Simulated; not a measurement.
A relaxation computed with an electronic-structure code, from input to last step.

```yaml
crystal:
  lattice:
    - [17.1, 0.0, 0.0]
    - [0.0, 17.4, 0.0]
    - [0.0, 0.0, 3.8580479798]
  atoms:
    - { symbol: Ga, position: [0.7300314983, 0.5605740515, 0.5] }
    - { symbol: Ga, position: [0.6190730655, 0.7026847268, 0.0] }
    - { symbol: Ga, position: [0.4383632458, 0.726065438, 0.5] }
    - { symbol: Ga, position: [0.2937594008, 0.6170200816, 1.0] }
    - { symbol: Ga, position: [0.2699685017, 0.4394259485, 0.5] }
    - { symbol: Ga, position: [0.3809269345, 0.2973152732, 1.0] }
    - { symbol: Ga, position: [0.5616367542, 0.273934562, 0.5] }
    - { symbol: Ga, position: [0.7062405992, 0.3829799184, 1.0] }
    - { symbol: P, position: [0.7246558265, 0.6274688071, 0.0] }
    - { symbol: P, position: [0.5671403012, 0.7462508256, 0.5] }
    - { symbol: P, position: [0.3702948981, 0.7207824502, 0.0] }
    - { symbol: P, position: [0.2494289845, 0.5659827098, 0.5] }
    - { symbol: P, position: [0.2753441735, 0.3725311929, 0.0] }
    - { symbol: P, position: [0.4328596988, 0.2537491744, 0.5] }
    - { symbol: P, position: [0.6297051019, 0.2792175498, 0.0] }
    - { symbol: P, position: [0.7505710155, 0.4340172902, 0.5] }
basis:
  ecutwfc: 420
kpoints:
  mp_grid: { grid: [1, 1, 12] }
hamiltonian:
  xc: pbesol
scf:
  occupations: { method: gaussian, width: 0.05 }
output:
  forces: true
  stress: true
  eigenvalues: true
  populations: true
  write_density: true
  write_potential: true
  elf: true
  volumetric_format: npy
relax:
  adjacent_minimum: "off"
  f_tol: 0.02
  max_steps: 45
  cell: { fix: [a, b, alpha, beta, gamma], stress_tol: 0.03 }
```

```bash
dft run input.yaml --threads 4 --pin off --max-ram 11264MiB --backend cpu --events-out ev --progress --plain --runs-dir out
```

All numbers below come from an electronic-structure code, DFT PBEsol, scalar-relativistic, plane waves, PAW.

Of 6 frames 5 are shown, positions in Å and forces in eV/Å; the SCF threshold varies from step to step. Steps run on the plane waves of an earlier cell, with a Pulay correction in the pressure. The basis is chosen afresh for the last frame, the zero of the energies, and at times for earlier ones too; energy and pressure can step there, also at an unchanged geometry. Where two frames share a geometry here, they differ by under 2 meV/atom and 0.3 GPa.

```xyz
16
Lattice="17.1000 0.0000 0.0000 0.0000 17.4000 0.0000 0.0000 0.0000 3.8580" Properties=species:S:1:pos:R:3:forces:R:3 pbc="T T T" step=1 free_energy_over_end_meV_per_atom=37.39 pressure_GPa=0.49
Ga   12.4835    9.7540    1.9290   -0.4301   -0.0819    0.0000
Ga   10.5861   12.2267    0.0000   -0.2458   -0.3629    0.0000
Ga    7.4960   12.6335    1.9290    0.0821   -0.4301    0.0000
Ga    5.0233   10.7361    3.8580    0.3629   -0.2457    0.0000
Ga    4.6165    7.6460    1.9290    0.4301    0.0819    0.0000
Ga    6.5139    5.1733    3.8580    0.2458    0.3629    0.0000
Ga    9.6040    4.7665    1.9290   -0.0821    0.4301    0.0000
Ga   12.0767    6.6639    3.8580   -0.3629    0.2457    0.0000
P    12.3916   10.9180    0.0000    0.6102    0.3188    0.0000
P     9.6981   12.9848    1.9290    0.2063    0.6572    0.0000
P     6.3320   12.5416    0.0000   -0.3188    0.6102    0.0000
P     4.2652    9.8481    1.9290   -0.6573    0.2063    0.0000
P     4.7084    6.4820    0.0000   -0.6102   -0.3188    0.0000
P     7.4019    4.4152    1.9290   -0.2063   -0.6572    0.0000
P    10.7680    4.8584    0.0000    0.3188   -0.6102    0.0000
P    12.8348    7.5519    1.9290    0.6573   -0.2063    0.0000
16
Lattice="17.1000 0.0000 0.0000 0.0000 17.4000 0.0000 0.0000 0.0000 3.7848" Properties=species:S:1:pos:R:3:forces:R:3 pbc="T T T" step=2 free_energy_over_end_meV_per_atom=7.82 pressure_GPa=0.28
Ga   12.4947    9.7268    1.8924   -0.2936   -0.0083    0.0000
Ga   10.6132   12.2153    0.0000   -0.2016   -0.2138    0.0000
Ga    7.5232   12.6447    1.8924    0.0084   -0.2936    0.0000
Ga    5.0347   10.7632    3.7848    0.2137   -0.2016    0.0000
Ga    4.6053    7.6732    1.8924    0.2936    0.0083    0.0000
Ga    6.4868    5.1847    3.7848    0.2016    0.2138    0.0000
Ga    9.5768    4.7553    1.8924   -0.0084    0.2936    0.0000
Ga   12.0653    6.6368    3.7848   -0.2137    0.2016    0.0000
P    12.4982   10.9801    0.0000    0.3281    0.1218    0.0000
P     9.7296   13.1040    1.8924    0.1461    0.3181    0.0000
P     6.2699   12.6482    0.0000   -0.1218    0.3281    0.0000
P     4.1459    9.8796    1.8924   -0.3182    0.1462    0.0000
P     4.6018    6.4199    0.0000   -0.3281   -0.1218    0.0000
P     7.3704    4.2960    1.8924   -0.1461   -0.3181    0.0000
P    10.8301    4.7518    0.0000    0.1218   -0.3281    0.0000
P    12.9541    7.5204    1.8924    0.3182   -0.1462    0.0000
16
Lattice="17.1000 0.0000 0.0000 0.0000 17.4000 0.0000 0.0000 0.0000 3.7877" Properties=species:S:1:pos:R:3:forces:R:3 pbc="T T T" step=3 free_energy_over_end_meV_per_atom=7.20 pressure_GPa=-0.09
Ga   12.3425    9.7109    1.8938    0.3406   -0.0174    0.0000
Ga   10.5168   12.0963    0.0000    0.2528    0.2291    0.0000
Ga    7.5391   12.4924    1.8938    0.0171    0.3406    0.0000
Ga    5.1536   10.6668    3.7877   -0.2290    0.2528    0.0000
Ga    4.7575    7.6891    1.8938   -0.3406    0.0174    0.0000
Ga    6.5832    5.3037    3.7877   -0.2528   -0.2291    0.0000
Ga    9.5609    4.9076    1.8938   -0.0171   -0.3406    0.0000
Ga   11.9464    6.7332    3.7877    0.2290   -0.2528    0.0000
P    12.5240   11.0014    0.0000   -0.3037   -0.0729    0.0000
P     9.7327   13.1372    1.8938   -0.1632   -0.2667    0.0000
P     6.2486   12.6739    0.0000    0.0730   -0.3037    0.0000
P     4.1126    9.8827    1.8938    0.2666   -0.1633    0.0000
P     4.5760    6.3986    0.0000    0.3037    0.0729    0.0000
P     7.3673    4.2628    1.8938    0.1632    0.2667    0.0000
P    10.8514    4.7261    0.0000   -0.0730    0.3037    0.0000
P    12.9874    7.5173    1.8938   -0.2666    0.1633    0.0000
16
Lattice="17.1000 0.0000 0.0000 0.0000 17.4000 0.0000 0.0000 0.0000 3.7853" Properties=species:S:1:pos:R:3:forces:R:3 pbc="T T T" step=4 free_energy_over_end_meV_per_atom=-0.04 pressure_GPa=0.04
Ga   12.4207    9.7233    1.8926    0.0168    0.0032    0.0000
Ga   10.5633   12.1604    0.0000    0.0098    0.0138    0.0000
Ga    7.5266   12.5705    1.8926   -0.0030    0.0168    0.0000
Ga    5.0893   10.7133    3.7853   -0.0137    0.0100    0.0000
Ga    4.6793    7.6767    1.8926   -0.0168   -0.0032    0.0000
Ga    6.5367    5.2396    3.7853   -0.0098   -0.0138    0.0000
Ga    9.5734    4.8295    1.8926    0.0030   -0.0168    0.0000
Ga   12.0107    6.6867    3.7853    0.0137   -0.0100    0.0000
P    12.5180   11.0038    0.0000    0.0020    0.0025    0.0000
P     9.7267   13.1346    1.8926   -0.0005    0.0033    0.0000
P     6.2462   12.6679    0.0000   -0.0028    0.0018    0.0000
P     4.1151    9.8767    1.8926   -0.0035   -0.0005    0.0000
P     4.5820    6.3962    0.0000   -0.0020   -0.0025    0.0000
P     7.3733    4.2654    1.8926    0.0005   -0.0033    0.0000
P    10.8538    4.7321    0.0000    0.0028   -0.0018    0.0000
P    12.9849    7.5232    1.8926    0.0035    0.0005    0.0000
16
Lattice="17.1000 0.0000 0.0000 0.0000 17.4000 0.0000 0.0000 0.0000 3.7865" Properties=species:S:1:pos:R:3:forces:R:3 pbc="T T T" step=6 free_energy_over_end_meV_per_atom=0.00 pressure_GPa=0.00
Ga   12.4302    9.7257    1.8932    0.0013   -0.0042    0.0000
Ga   10.5683   12.1684    0.0000    0.0034   -0.0015    0.0000
Ga    7.5242   12.5797    1.8932    0.0040    0.0015    0.0000
Ga    5.0810   10.7183    3.7865    0.0012    0.0029    0.0000
Ga    4.6698    7.6743    1.8932   -0.0013    0.0042    0.0000
Ga    6.5317    5.2316    3.7865   -0.0034    0.0015    0.0000
Ga    9.5758    4.8203    1.8932   -0.0040   -0.0015    0.0000
Ga   12.0190    6.6817    3.7865   -0.0012   -0.0029    0.0000
P    12.5226   11.0071    0.0000   -0.0026    0.0027    0.0000
P     9.7275   13.1400    1.8932   -0.0039   -0.0003    0.0000
P     6.2428   12.6723    0.0000   -0.0022   -0.0022    0.0000
P     4.1094    9.8776    1.8932    0.0003   -0.0036    0.0000
P     4.5774    6.3929    0.0000    0.0026   -0.0027    0.0000
P     7.3725    4.2600    1.8932    0.0039    0.0003    0.0000
P    10.8572    4.7277    0.0000    0.0022    0.0022    0.0000
P    12.9906    7.5224    1.8932   -0.0003    0.0036    0.0000
```

It took 74 s on 4 threads of Intel(R) Xeon(R) 6975P-C (Granite Rapids), with other jobs on the host, peak memory 2.9 GiB.